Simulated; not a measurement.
## How far is this SmH3 from the hull?

All numbers below come from DFT PBE, scalar-relativistic, plane waves, PAW, and for the lanthanide a 4f-in-core norm-conserving potential. Settings: cutoff 690 eV, Γ-centred meshes spaced at most about 0.3 Å⁻¹ (2π included), Gaussian smearing. No spin polarisation.

The zero of energy is the elements' standard structures at the same level (H₂ as a molecule); no fitted shifts are applied.

Temperature and zero-point effects are left out. With hydrogen, zero-point motion can shift formation energies by some tens of meV/atom.

The competitors are the elements and 2 reference phases of this chemical system (from databases or known types: SmH2, SmH3), relaxed at the same level; other known phases may be missing.

The candidate was reached from: VRu3 type (P6_3/mmc).

```
Sm H
1.0
     4.94479    0.00000    0.00000
    -2.47239    4.28231    0.00000
     0.00000    0.00000    3.91461
Sm H
2 6
Direct
  0.33333 0.66667 0.25000
  0.66667 0.33333 0.75000
  0.18506 0.37012 0.75000
  0.62988 0.81494 0.75000
  0.18506 0.81494 0.75000
  0.37012 0.18506 0.25000
  0.81494 0.62988 0.25000
  0.81494 0.18506 0.25000
```

Problem. Is it stable, and against what?

Solution. Not the lowest form: another structure of the same formula lies lower. Its formation energy is -0.431 eV/atom. The lowest competing phase at this composition is this:

```json
{"phase": "SmH3", "space group": "P-3c1 (No. 165)", "source": "Materials Project", "share of atoms": "1.0000", "ΔE_f (eV/atom)": "-0.573"}
```

The candidate lies 142 meV/atom above this phase (141 meV/atom from unrounded values). The candidate matches no cell in the subsets of the Crystallography Open Database and the Materials Project at hand. It is metastable at best. Whether it is a true minimum wasn't tested by phonons. It has the Ni3Sn (D0_19) type.

The lanthanide is trivalent by construction, without f bands, f moments or other valences. The reference runs of the other elements, and any phases without the lanthanide, used 420 eV, which shifts energies against them by under 10 meV/atom. The lanthanide's reference is the lowest of its hcp, dhcp and fcc cells.
